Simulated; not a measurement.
Computed with an electronic-structure code, DFT PBE, scalar-relativistic, plane waves, PAW. Settings: cutoff 420 eV, Γ-centred meshes spaced at most about 0.3 Å⁻¹ (2π included), Gaussian smearing. No spin polarisation.

Each guess is relaxed in cell and atoms at zero pressure, on a coarse mesh first where it starts far from rest and then on a converged one. The steps can't lower the symmetry of the start, but it can rise. Energies are static (0 K, no zero-point motion).

Two unrelaxed guesses for ZnCd2Te3:

A.

```xyz
12
Lattice="4.2768 0.0000 0.0000 -2.1384 3.7039 0.0000 0.0000 0.0000 21.0036" Properties=species:S:1:pos:R:3 pbc="T T T"
Zn    0.0000    2.4693    7.0011
Zn    2.1384    1.2346   17.5030
Cd    0.0000    2.4693    0.0000
Cd    0.0000    2.4693   14.0025
Cd    2.1384    1.2346    3.5007
Cd    2.1384    1.2346   10.5018
Te    0.0000    2.4693    2.6954
Te    0.0000    2.4693    9.6967
Te    0.0000    2.4693   16.6979
Te    2.1384    1.2346    6.1961
Te    2.1384    1.2346   13.1972
Te    2.1384    1.2346   20.1986
```

B.

```xyz
6
Lattice="-2.1402 2.1402 9.0800 2.1402 -2.1402 9.0800 2.1402 2.1402 -9.0800" Properties=species:S:1:pos:R:3 pbc="T T T"
Zn    0.0000    0.0000    9.0800
Cd    0.0000    0.0000   15.1333
Cd    0.0000    0.0000    3.0267
Te    0.0000    2.1402    1.5133
Te    2.1402    0.0000    4.5400
Te    0.0000    2.1402    7.5667
```

Problem. Where do they end, and which end is lower?

Solution. B ends lower, by 11 meV/atom. A: P6_3mc at 27.7 Å³/atom → P6_3mc at 34.0 Å³/atom; B: I-4m2 at 27.7 Å³/atom → I-4m2 at 33.9 Å³/atom. Counting Te atoms around Cd and Zn (those within 1.25 times the shortest such distance or 1.15 times the sum of covalent radii, 1.27 where that leaves under three), the end of A and the end of B both have Zn 4, Cd 4. End of A. Conventional cell: a = 4.565 Å, c = 22.606 Å. Zn is surrounded by 4 Te at 2.69–2.76 Å; around Cd on its first site lie 4 Te at 2.84–2.85 Å; Te on its first site is surrounded by 4 Cd at 2.84–2.85 Å; 3 more sites not described. End of B. Conventional cell: a = 4.565 Å, c = 19.534 Å. Zn has 4 Te at 2.71 Å; around Cd lie 4 Te at 2.85 Å; Te on a site of symmetry 2mm has 2 Zn at 2.71 Å and 2 Cd at 2.85 Å; 1 more site not described.

Ends held by symmetry can be saddle points. Neither end is the lowest form computed: that has Zn and Cd ordered on zinc blende sites, space group Cc (No. 9) and lies 5 meV/atom below the better end. Spin–orbit coupling, which can matter for Te, is left out. Some types were kept out of the candidates beforehand, so the set may lack a known form.
